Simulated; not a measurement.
# LuNi2Si2 (ThCr2Si2 type): other levels of theory at one geometry

One table from this session's results is given with a row withheld; the runs are named, their logs left out.

Method: DFT at several levels, plane waves, PAW.

2 further runs of the same task are left out: 2 that didn't finish.

## The starting structure

The structure is tetragonal, space group I4/mmm (No. 139). Conventional cell: a = 3.917 Å, b = 3.917 Å, c = 9.508 Å, α = 90.00°, β = 90.00°, γ = 90.00°. Lu (site symmetry 4/mmm) has 8 Si at 3.01 Å and 8 Ni at 3.08 Å as nearest neighbours. Around Ni (site symmetry -4m2) lie 4 Si at 2.29 Å. Si (site symmetry 4mm) has 4 Ni at 2.29 Å and 1 Si at 2.38 Å and 4 Lu at 3.01 Å as nearest neighbours.

Structure file:

```cif
data_structure
_symmetry_space_group_name_H-M 'I4/mmm'
_symmetry_Int_Tables_number 139
_cell_length_a 3.9172
_cell_length_b 3.9172
_cell_length_c 9.5084
_cell_angle_alpha 90.000
_cell_angle_beta 90.000
_cell_angle_gamma 90.000
_cell_volume 145.90
loop_
_atom_site_label
_atom_site_type_symbol
_atom_site_symmetry_multiplicity
_atom_site_Wyckoff_symbol
_atom_site_fract_x
_atom_site_fract_y
_atom_site_fract_z
_atom_site_occupancy
Lu1 Lu 2 a 0.00000 0.00000 0.00000 1
Ni1 Ni 4 d 0.00000 0.50000 0.25000 1
Si1 Si 4 e 0.00000 0.00000 0.37509 1
```

An earlier run at PBE left this cell at 14.590 Å³/atom and 0.02 GPa (10×10×10 mesh), a metal on this mesh, no moment left.

Levels to run: PBE+SOC, moments along [001]; r²SCAN; PBEsol; LDA. Hardware: 4 threads of Arm Neoverse V1, shared host.

Set-up of the first run:

Contents of input.yaml:

```yaml
crystal:
  lattice:
    - [-1.9585842774, 1.9585842774, 4.7542069621]
    - [1.9585842774, -1.9585842774, 4.7542069621]
    - [1.9585842774, 1.9585842774, -4.7542069621]
  atoms:
    - { symbol: Lu, position: [0.0, 0.0, 0.0] }
    - { symbol: Ni, position: [0.75, 0.25, 0.5], spin: 0.8, spin_axis: [0.0, 0.0, 1.0] }
    - { symbol: Ni, position: [0.25, 0.75, 0.5], spin: 0.8, spin_axis: [0.0, 0.0, 1.0] }
    - { symbol: Si, position: [0.3750920658, 0.3750920658, 0.0] }
    - { symbol: Si, position: [0.6249079342, 0.6249079342, 0.0] }
basis:
  ecutwfc: 420
  ecutrho_ratio: 4
kpoints:
  mp_grid: { grid: [10, 10, 10] }
hamiltonian:
  xc: pbe
scf:
  occupations: { method: gaussian, width: 0.05 }
output:
  forces: true
  stress: true
  eigenvalues: true
  populations: true
  hubbard: { sites: [{ species: Lu, l: f }] }
  dos: { projected: true, de: 0.02 }
  write_density: true
  write_potential: true
  elf: true
  volumetric_format: npy
magnetization:
  noncollinear: true
  spin_orbit: true
```

The run is started by

```bash
> dft run input.yaml --threads 4 --pin off --max-ram 8192MiB --backend cpu --events-out ev --progress --plain --runs-dir out
```

Steps of the session up to this table: PBE+SOC, moments along [001]; r²SCAN; PBEsol; LDA.

One of the session's tables, all rows but one given; the rest of the session is left out.

| level | pressure (GPa) |
| --- | --- |
| PBE | 0.0 |
| LDA | -9.5 |
| PBEsol | ? |
| PBE+SOC, moments along [001] | -0.1 |
| r²SCAN | -3.5 |

**Question.** Estimate the row for PBEsol.

As computed: pressure (GPa): -5.2. In the column «pressure (GPa)» it lies between LDA (-9.5) and r²SCAN (-3.5).

The pressure runs from -9.5 GPa (LDA) to 0.0 GPa (PBE); a negative pressure means that level wants a smaller cell, a positive one a larger cell. Total energies of different levels have different zeros and can't be compared.

Limits of these values: Warnings in the runs' records: seeded moment not kept, stress scf threshold loose, stability check not made.

Run times: 5 timed runs behind this (inputs of 5 atoms) took 19 s to 3.8 min of wall time each (median 65 s), on 4 threads of Arm Neoverse V1. For example: LDA single point, 19 s; PBEsol single point, 21 s; r2SCAN single point, 88 s; PBE single point with spin-orbit coupling, 3.8 min. This isn't a like-for-like benchmark. The machines were shared, and the program was a development build.
